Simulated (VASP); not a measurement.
Here is a VASP 6.6.1 calculation.

File INCAR:

```
SYSTEM = InGaAs2
ALGO = Normal ; EDIFF = 1E-7
ENCUT = 520 ; GGA = PE
ISIF = 2 ; ISMEAR = 0
KPAR = 2 ; LASPH = .True.
LCHARG = .True. ; LREAL = .False.
LVHAR = .True. ; LWAVE = .False.
NELM = 60 ; PREC = Accurate
SIGMA = 0.05
```

Contents of KPOINTS:

```
k-points
0
Gamma
  6 5 3
  0 0 0
```

File POSCAR:

```
InGaAs2
1.0
    4.1921905345      0.0000000000      0.0000000000
    0.0000000000      5.9286527100      0.0000000000
    0.0000000000      0.0000000000      8.3944101489
Ga As In
2 4 2
Direct
    0.0000000000      0.0000000000      0.0000000000
    0.5000000000      0.5000000000      0.2334624963
    0.0000000000      0.2500000000      0.2334624963
    0.5000000000      0.7500000000      0.0000000000
    0.0000000000      0.2500000000      0.7334624963
    0.5000000000      0.7500000000      0.4669249927
    0.0000000000      0.0000000000      0.4669249927
    0.5000000000      0.5000000000      0.7334624963
```

Potentials or basis: VASP PAW PBE potentials, release 64 (Ga_d, As, In_d).

Launch:

```sh
$ cat potpaw_PBE.64/Ga_d/POTCAR potpaw_PBE.64/As/POTCAR potpaw_PBE.64/In_d/POTCAR > POTCAR
$ mpirun -np 2 vasp_std > vasp.out
```

Question: What does it give for the largest force?

Answer: 2.056 eV/Å.

Question: Estimate the band gap on the k mesh.

Answer: 0.04 eV, direct.

Stress tensor (GPa, compression positive):
```
 2.12  0.00  0.00
 0.00  2.04 -0.76
 0.00 -0.76  2.13
```

Caveat: spin-orbit coupling is left out, which moves the levels of the heavy elements. PBE gaps usually lie below the measured ones, often by a third to a half.

Run time: the VASP run behind this (8 atoms in its input) took 1.9 min on 2 MPI ranks of Intel Xeon Platinum 8488C (Sapphire Rapids). The host was shared, so the time is rough.
